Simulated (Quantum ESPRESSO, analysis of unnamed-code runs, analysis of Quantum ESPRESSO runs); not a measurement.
# Sb on a Ga site in GaAs: charge-transition level, PBE (Quantum ESPRESSO), part 3 of 4

How near does this set-up come to the measured charge-transition level? Subject: Sb on a Ga site in GaAs. Set-up: PBE, GBRV 1.5 PBE, 32-site cell, PBE lattice, k: the single point 1/4 1/4 1/4 then 2x2x2 shifted, dielectric constants 10.9 and 12.9 (handbook). The model is a cell of 32 host atoms with 1 Ga taken out and 1 Sb put in. The level is the Fermi energy at which two charge states have equal formation energy, after a correction for the images of the charge. A local or semilocal functional is the cheapest first rung.

Quantum ESPRESSO 7.5; PBE, GBRV 1.5 PBE, 32-site cell, PBE lattice, k: the single point 1/4 1/4 1/4 then 2x2x2 shifted, dielectric constants 10.9 and 12.9 (handbook).

So far: The starting structure; Relaxation, charge +1; Single point, charge +1.

## (4) Relaxation, charge 0

Level of this step: Quantum ESPRESSO plane-wave DFT, PBE, GBRV 1.5 PBE potentials; relaxation of all atoms of a defect supercell (Quantum ESPRESSO).

Contents of pw.in:

```
&CONTROL
  calculation = 'relax'
  prefix = 'pwscf'
  outdir = './tmp'
  pseudo_dir = './pseudo'
  tprnfor = .true.
  disk_io = 'low'
  nstep = 70
  forc_conv_thr = 0.00078
  etot_conv_thr = 0.0001
/
&SYSTEM
  ibrav = 0
  nat = 32
  ntyp = 3
  ecutwfc = 45
  ecutrho = 360
  nbnd = 194
  occupations = 'smearing'
  smearing = 'fd'
  degauss = 0.00073499
  nosym = .true.
/
&ELECTRONS
  conv_thr = 3d-08
  electron_maxstep = 100
  mixing_beta = 0.5
/
&IONS
  ion_dynamics = 'bfgs'
/
ATOMIC_SPECIES
Ga    69.7230 ga_pbe_v1.4.uspp.F.UPF
Sb   121.7600 sb_pbe_v1.4.uspp.F.UPF
As    74.9216 as_pbe_v1.uspp.F.UPF
CELL_PARAMETERS angstrom
  -5.7368700154    5.7368700154   -5.7368700154
   5.7368700154    5.7368700154    5.7368700154
   5.7368700154   -5.7368700154   -5.7368700154
ATOMIC_POSITIONS crystal
Ga    -0.0021087374   -0.0006678913    0.0037885858
Ga     0.0003147978    0.2467053860    0.7528358112
[... 1 atom line left out ...]
Ga    -0.0043705816    0.7463531629    0.2440584498
[... 1 atom line left out ...]
Ga     0.2486598981    0.2483697449    0.4941825115
Sb     0.2550345084    0.4994883647    0.2520252712
Ga     0.2505828813    0.7550942639    0.0040347389
Ga     0.4956416287   -0.0021966917    0.5013725654
[... 6 atom lines left out ...]
Ga     0.7518853206    0.7532676983    0.5059774281
[... 2 atom lines left out ...]
As     0.0058692918    0.5018145728    0.2514480040
[... 2 atom lines left out ...]
As     0.2549341447    0.2512060403    0.2548173344
As     0.2440244634    0.4974905285   -0.0039738721
[... 4 atom lines left out ...]
As     0.4945801157    0.7483759847    0.4954867040
[... 3 atom lines left out ...]
As     0.7538925226    0.7478259348    0.2509311369
K_POINTS crystal
1
0.25 0.25 0.25 1.0
```

Command:

```console
> OMP_NUM_THREADS=1 mpirun -n 4 pw.x -in pw.in > pw.out
```

The log of the run:

```text
[banner, memory and clock lines left out]
          URL

     one sub-group per band group will be used

     bravais-lattice index     =            0
     lattice parameter (alat)  =      18.7774  a.u.
     unit-cell volume          =    5096.6126 (a.u.)^3
     number of atoms/cell      =           32
     number of atomic types    =            3
     number of electrons       =       380.00
     number of Kohn-Sham states=          194
     kinetic-energy cutoff     =      45.0000  Ry
     charge density cutoff     =     360.0000  Ry
     scf convergence threshold =      3.0E-08
     mixing beta               =       0.5000
     number of iterations used =            8  plain     mixing
     energy convergence thresh.=      1.0E-04
     force convergence thresh. =      7.8E-04
     Exchange-correlation= SLA  PW   PBE  PBE
                           (   1   4   3   4   0   0   0)
     nstep                     =           70

     celldm(1)=  18.777359  celldm(2)=   0.000000  celldm(3)=   0.000000
     celldm(4)=   0.000000  celldm(5)=   0.000000  celldm(6)=   0.000000

     crystal axes: (cart. coord. in units of alat)
               a(1) = (  -0.577350   0.577350  -0.577350 )
               a(2) = (   0.577350   0.577350   0.577350 )
               a(3) = (   0.577350  -0.577350  -0.577350 )

     reciprocal axes: (cart. coord. in units 2 pi/alat)
               b(1) = (  0.000000  0.866025 -0.866025 )
               b(2) = (  0.866025  0.866025 -0.000000 )
               b(3) = (  0.866025  0.000000 -0.866025 )

     PseudoPot. # 1 for Ga read from file:
     ga_pbe_v1.4.uspp.F.UPF
     Pseudo is Ultrasoft + core correction, Zval = 19.0
     Generated by new atomic code, or converted to UPF format
     Using radial grid of  871 points,  6 beta functions with:
                l(1) =   0
                l(2) =   0
                l(3) =   1
                l(4) =   1
                l(5) =   2
                l(6) =   2
     Q(r) pseudized with  8 coefficients,  rinner =    1.250   1.250   1.250
                                                       1.250   1.250

     PseudoPot. # 2 for Sb read from file:
     sb_pbe_v1.4.uspp.F.UPF
     Pseudo is Ultrasoft + core correction, Zval = 15.0
     Generated by new atomic code, or converted to UPF format
     Using radial grid of  891 points,  6 beta functions with:
                l(1) =   0
                l(2) =   0
                l(3) =   1
                l(4) =   1
                l(5) =   2
                l(6) =   2
     Q(r) pseudized with  8 coefficients,  rinner =    1.350   1.350   1.350
                                                       1.350   1.350

     PseudoPot. # 3 for As read from file:
     as_pbe_v1.uspp.F.UPF
     Pseudo is Ultrasoft + core correction, Zval =  5.0
     Generated by new atomic code, or converted to UPF format
     Using radial grid of  875 points,  6 beta functions with:
                l(1) =   0
                l(2) =   0
                l(3) =   1
                l(4) =   1
                l(5) =   2
                l(6) =   2
     Q(r) pseudized with  8 coefficients,  rinner =    1.300   1.300   1.300
                                                       1.300   1.300

     atomic species   valence    mass     pseudopotential
     Ga               19.00    69.72300     Ga( 1.00)
     Sb               15.00   121.76000     Sb( 1.00)
     As                5.00    74.92160     As( 1.00)

     No symmetry found

   Cartesian axes

     site n.     atom                  positions (alat units)
         1        Ga     tau(   1) = (   0.0030192  -0.0037904  -0.0013555  )
         2        Ga     tau(   2) = (   0.5769036  -0.2920328  -0.2923963  )
         3        Ga     tau(   3) = (   0.5804963  -0.0020849   0.0033281  )
         4        Ga     tau(   4) = (   0.5743378   0.2874766   0.2925233  )
         5        Ga     tau(   5) = (   0.2917960  -0.2914416  -0.5745347  )
         6        Ga     tau(   6) = (   0.2851489   0.0016438  -0.2854839  )
         7        Sb     tau(   7) = (   0.2866424   0.2901171  -0.0043714  )
         8        Ga     tau(   8) = (   0.2936092   0.5782985   0.2889503  )
         9        Ga     tau(   9) = (   0.0020405  -0.0045770  -0.5768947  )
        10        Ga     tau(  10) = (  -0.0033669   0.2852877  -0.2902593  )
        11        Ga     tau(  11) = (  -0.0020013   0.5777809  -0.0045967  )
        12        Ga     tau(  12) = (   0.5783824   0.2919865  -0.2923206  )
        13        Ga     tau(  13) = (  -0.2863740   0.2930272  -0.5763087  )
        14        Ga     tau(  14) = (  -0.2847128   0.5743964  -0.2877289  )
        15        Ga     tau(  15) = (   0.2918625   0.2855152  -0.5796252  )
        16        Ga     tau(  16) = (   0.2929243   0.5768743  -0.2913281  )
        17        As     tau(  17) = (   0.4292521  -0.4329544  -0.4363555  )
        18        As     tau(  18) = (   0.4350928  -0.1470400  -0.1406375  )
        19        As     tau(  19) = (   0.4315077   0.1479378   0.1411606  )
        20        As     tau(  20) = (   0.4315744   0.4345191   0.4375933  )
        21        As     tau(  21) = (   0.1418432  -0.1409995  -0.4301920  )
        22        As     tau(  22) = (   0.1449664   0.1451013  -0.1492713  )
        23        As     tau(  23) = (   0.1440444   0.4304082   0.1486330  )
        24        As     tau(  24) = (   0.7195158   0.1415143  -0.1407834  )
        25        As     tau(  25) = (  -0.1396676   0.1428465  -0.4318774  )
        26        As     tau(  26) = (  -0.1405556   0.4312252  -0.1415408  )
        27        As     tau(  27) = (   0.4284311   0.1425310  -0.4319805  )
        28        As     tau(  28) = (   0.4325985   0.4315517  -0.1395403  )
        29        As     tau(  29) = (  -0.4312320   0.4368883  -0.4303426  )
        30        As     tau(  30) = (   0.1472642   0.1481264  -0.7201388  )
        31        As     tau(  31) = (   0.1479732   0.4363528  -0.4339856  )
        32        As     tau(  32) = (   0.1413726   0.7221424  -0.1483777  )

     number of k points=     1  Fermi-Dirac smearing, width (Ry)=  0.0007
                       cart. coord. in units 2pi/alat
        k(    1) = (   0.4330127   0.4330127  -0.4330127), wk =   2.0000000

     Dense  grid:   588361 G-vectors     FFT dimensions: ( 120, 120, 120)

     Smooth grid:   207819 G-vectors     FFT dimensions: (  81,  81,  81)

     Initial potential from superposition of free atoms

     starting charge     363.9960, renormalised to     380.0000
     Starting wfcs are  253 randomized atomic wfcs

     Self-consistent Calculation

[...]
atom    4 type  1   force =     0.00026583   -0.00070651    0.00010337
     atom    5 type  1   force =     0.00099103   -0.00046362    0.00034525
     atom    6 type  1   force =    -0.00101651    0.00093096   -0.00004821
     atom    7 type  2   force =     0.00073509    0.00001739    0.00010218
     atom    8 type  1   force =     0.00004029   -0.00029779   -0.00061204
     atom    9 type  1   force =    -0.00052761   -0.00063802   -0.00009626
     atom   10 type  1   force =    -0.00006199   -0.00076921    0.00048297
     atom   11 type  1   force =    -0.00026913   -0.00005407   -0.00058358
     atom   12 type  1   force =     0.00024412    0.00046327    0.00000136
     atom   13 type  1   force =     0.00049212    0.00062648    0.00001187
     atom   14 type  1   force =    -0.00026891   -0.00029263   -0.00048089
     atom   15 type  1   force =     0.00036631   -0.00039361   -0.00070026
     atom   16 type  1   force =     0.00017359   -0.00026997   -0.00044578
[...]
Total force =     0.004279     Total SCF correction =     0.000094
     Energy error            =      6.3E-05 Ry
     Gradient error          =      1.0E-03 Ry/Bohr

     number of scf cycles    =  14
     number of bfgs steps    =  13

     energy             old  =   -7059.9386159390 Ry
     energy             new  =   -7059.9386790392 Ry

     CASE: energy            _new < energy            _old

     new trust radius        =       0.0041565545 bohr
     new conv_thr            =       0.0000000003 Ry

ATOMIC_POSITIONS (crystal)
Ga              -0.0036705783       -0.0082569052       -0.0025624768
Ga              -0.0035251301        0.2472470103        0.7415690502
Ga              -0.0059116722        0.5005757254        0.5033988706
Ga              -0.0058155749        0.7527554204        0.2500195472
Ga               0.2496008528        0.0000021049        0.7500683524
Ga               0.2490403356        0.2448430851        0.5035737294
Sb               0.2503795874        0.4995344556        0.2498403429
Ga               0.2492031830        0.7535626712       -0.0056091304
Ga               0.5049130134        0.0091441835        0.5061896293
Ga               0.5026340534        0.2439606537        0.2502674123
Ga               0.5020517025        0.5003102847       -0.0054716916
Ga               0.5053623368        0.7556769982        0.7589171667
Ga               0.7496028436       -0.0003614001        0.2501251161
Ga               0.7409502045        0.2478313791       -0.0022937727
Ga               0.7493012570        0.4997997630        0.7494627637
Ga               0.7580395035        0.7563198888        0.5059519265
[...]
NEW-OLD atomic charge density approx. for the potential

     Self-consistent Calculation

     iteration #  1     ecut=    45.00 Ry     beta= 0.50
     Davidson diagonalization with overlap
     ethr =  1.00E-06,  avg # of iterations =  6.0

     Threshold (ethr) on eigenvalues was too large:
     Diagonalizing with lowered threshold

     Davidson diagonalization with overlap
     ethr =  1.27E-09,  avg # of iterations =  9.0

     total energy              =   -7059.93870241 Ry
     estimated scf accuracy    <       0.00000837 Ry

     iteration #  2     ecut=    45.00 Ry     beta= 0.50
     Davidson diagonalization with overlap
     ethr =  2.20E-09,  avg # of iterations =  6.0

     total energy              =   -7059.93870392 Ry
     estimated scf accuracy    <       0.00000721 Ry

     iteration #  3     ecut=    45.00 Ry     beta= 0.50
     Davidson diagonalization with overlap
     ethr =  1.90E-09,  avg # of iterations =  6.0

     total energy              =   -7059.93870525 Ry
     estimated scf accuracy    <       0.00000032 Ry

     iteration #  4     ecut=    45.00 Ry     beta= 0.50
     Davidson diagonalization with overlap
     ethr =  8.48E-11,  avg # of iterations =  6.0

     total energy              =   -7059.93870531 Ry
     estimated scf accuracy    <       0.00000014 Ry

     iteration #  5     ecut=    45.00 Ry     beta= 0.50
     Davidson diagonalization with overlap
     ethr =  3.72E-11,  avg # of iterations =  6.0

     total energy              =   -7059.93870533 Ry
     estimated scf accuracy    <       0.00000003 Ry

     iteration #  6     ecut=    45.00 Ry     beta= 0.50
     Davidson diagonalization with overlap
     ethr =  6.63E-12,  avg # of iterations =  6.0

     total energy              =   -7059.93870534 Ry
     estimated scf accuracy    <          1.2E-09 Ry

     iteration #  7     ecut=    45.00 Ry     beta= 0.50
     Davidson diagonalization with overlap
     ethr =  3.15E-13,  avg # of iterations =  7.0

     total energy              =   -7059.93870534 Ry
     estimated scf accuracy    <          4.2E-10 Ry

     iteration #  8     ecut=    45.00 Ry     beta= 0.50
     Davidson diagonalization with overlap
     ethr =  1.10E-13,  avg # of iterations =  4.0

     End of self-consistent calculation

          k = 0.4330 0.4330-0.4330 ( 25972 PWs)   bands (ev):

[...]
-4.8903  -3.7373  -3.6721  -3.6701  -3.6683  -3.5857  -3.5851  -3.5680
    -3.5676  -3.5660  -3.5647  -3.5636  -3.5624  -1.2044   0.7425   0.7434
     0.7448   0.7485   0.7490   0.7900   0.7914   0.7919   0.8663   0.8684
     0.8698   2.6424   2.8497   2.8519   2.8529   3.5718   3.5737   3.5747
     3.7482   3.7840   3.7846   3.7852   3.8740   3.8745   3.8751   3.8843
     3.8853   4.8296   4.8314   4.8327   4.9382   4.9395   4.9404   4.9417
     4.9429   4.9442   5.0724   5.0734   5.0752   6.2056   6.2067   6.2080
     6.2570   6.2579   6.2886   6.2895   6.2905   7.4182   8.1721   8.1737
     8.1749   8.6185

     the Fermi energy is     7.7794 ev

!    total energy              =   -7059.93870534 Ry
     estimated scf accuracy    <          8.2E-11 Ry
     smearing contrib. (-TS)   =       0.00000000 Ry
     internal energy E=F+TS    =   -7059.93870534 Ry

     The total energy is F=E-TS. E is the sum of the following terms:
     one-electron contribution =   -6289.12372432 Ry
     hartree contribution      =    3270.09386184 Ry
     xc contribution           =   -1277.68073543 Ry
     ewald contribution        =   -2763.22810742 Ry

     convergence has been achieved in   8 iterations

     Forces acting on atoms (cartesian axes, Ry/au):

[...]
atom   25 type  3   force =     0.00020965    0.00018341    0.00035460
     atom   26 type  3   force =    -0.00011869   -0.00005899   -0.00011655
     atom   27 type  3   force =    -0.00014259   -0.00005637   -0.00004662
     atom   28 type  3   force =    -0.00022704    0.00011667    0.00035880
     atom   29 type  3   force =    -0.00006820    0.00006951    0.00022113
     atom   30 type  3   force =    -0.00009647    0.00004189    0.00012129
     atom   31 type  3   force =    -0.00000691    0.00017901   -0.00052696
     atom   32 type  3   force =    -0.00001127    0.00009489   -0.00013440

     Total force =     0.002213     Total SCF correction =     0.000101
     Energy error            =      2.6E-05 Ry
     Gradient error          =      6.1E-04 Ry/Bohr

     bfgs converged in  15 scf cycles and  14 bfgs steps
     (criteria: energy <  1.0E-04 Ry, force <  7.8E-04 Ry/Bohr)

     End of BFGS Geometry Optimization

     Final energy             =   -7059.9387053374 Ry

     File ./tmp/pwscf.bfgs deleted, as requested
Begin final coordinates

ATOMIC_POSITIONS (crystal)
[...]
As               0.5010047115       -0.0048500771        0.2503924100
As               0.4933933332        0.2490136316       -0.0009969511
As               0.5008969410        0.5001281603        0.7457328193
As               0.5242130429        0.7752868492        0.5252960806
As               0.7539527945        0.0049825911        0.0062531769
As               0.7540888227        0.2561483571        0.7549849873
As               0.7447190217        0.5003009885        0.5010242358
As               0.7451411306        0.7511254817        0.2501205210
End final coordinates
```

The steps of the relaxation:

```tsv
step	energy less that of the first step (eV)
0	0.0000
1	-0.6715
2	-1.2054
3	-1.5304
4	-1.5702
5	-1.6123
6	-1.6336
7	-1.6396
8	-1.6449
9	-1.6484
10	-1.6519
11	-1.6541
12	-1.6558
13	-1.6567
14	-1.6571
```

The atoms that moved most (Å):

```tsv
atom	dx	dy	dz	length
As19	0.157	-0.175	0.168	0.288
As28	0.155	0.153	-0.187	0.287
As23	-0.133	0.169	0.110	0.242
As22	-0.148	-0.159	-0.098	0.238
Ga6	0.031	-0.072	-0.076	0.109
Ga2	-0.039	0.046	0.090	0.108
As32	0.064	-0.027	0.074	0.102
Ga9	0.040	0.091	-0.016	0.100
```

Final coordinates:

```xyz
32
Lattice="-5.7369 5.7369 -5.7369 5.7369 5.7369 5.7369 5.7369 -5.7369 -5.7369" Properties=species:S:1:pos:R:3 pbc="T T T"
Ga   -0.0410   -0.0537   -0.0116
Ga    5.6929   -2.8561   -2.8156
Ga    5.7936   -0.0501    0.0177
Ga    5.7862    2.8508    2.9175
Ga    2.8711   -2.8711   -5.7350
Ga    2.8649   -0.0556   -2.9130
Sb    2.8627    2.8689   -0.0039
Ga    2.8613    5.7849    2.9256
Ga    0.0598    0.0451   -5.7481
Ga   -0.0482    2.8474   -2.9197
Ga   -0.0414    5.7818    0.0214
Ga    5.7898    2.8806   -2.9178
Ga   -2.8675    2.8634   -5.7374
Ga   -2.8421    5.6857   -2.8158
Ga    2.8682    2.8664   -5.7309
Ga    2.8927    5.7851   -2.9124
As    4.3282   -4.2714   -4.3361
As    4.2766   -1.4206   -1.3947
As    4.4444    1.2953    1.5704
As    4.2731    4.2654    4.2908
As    1.4238   -1.4715   -4.3301
As    1.2928    1.2827   -1.5817
As    1.2978    4.4461    1.5867
As    7.1571    1.4677   -1.3994
As   -1.4656    1.4099   -4.3385
As   -1.4077    4.2648   -1.3963
As    4.2738    1.4646   -4.2826
As    4.4539    4.4415   -1.5732
As   -4.2609    4.3180   -4.3326
As    1.4746    1.4643   -7.1879
As    1.4721    4.2682   -4.2765
As    1.4692    7.1490   -1.4006
```

Neighbours of Sb7 at the end:

```tsv
atom	distance (Å)
As19	2.731
As23	2.732
As28	2.733
As22	2.733
Ga11	4.113
Ga16	4.119
Ga1	4.120
Ga10	4.120
Ga2	4.124
Ga6	4.125
Ga12	4.130
Ga4	4.133
Ga14	4.133
Ga8	4.133
Ga9	4.135
Ga3	4.137
```

From the first step to the last the energy fell by 1.657 eV, and the largest move was 0.29 Å (As19 and 1 other atom alike). Judged within 0.08 Å, the space group went from P1 to I-43m.

(Part 3 of 4 ends here.)

[Logs are printed without paths, hosts, clocks, repeated set-up lines and the standing remarks that a program may print on its own settings, such as how far it seeks lower states.]

[Hosts, paths, dates, database ids (printed as entryN), source tags and the programs' standing remarks are cut or masked in the printed files.]

[For some hosts the program warned that the k-mesh of the response run may be too coarse for force constants and the static dielectric constant; such warnings are not shown here.]
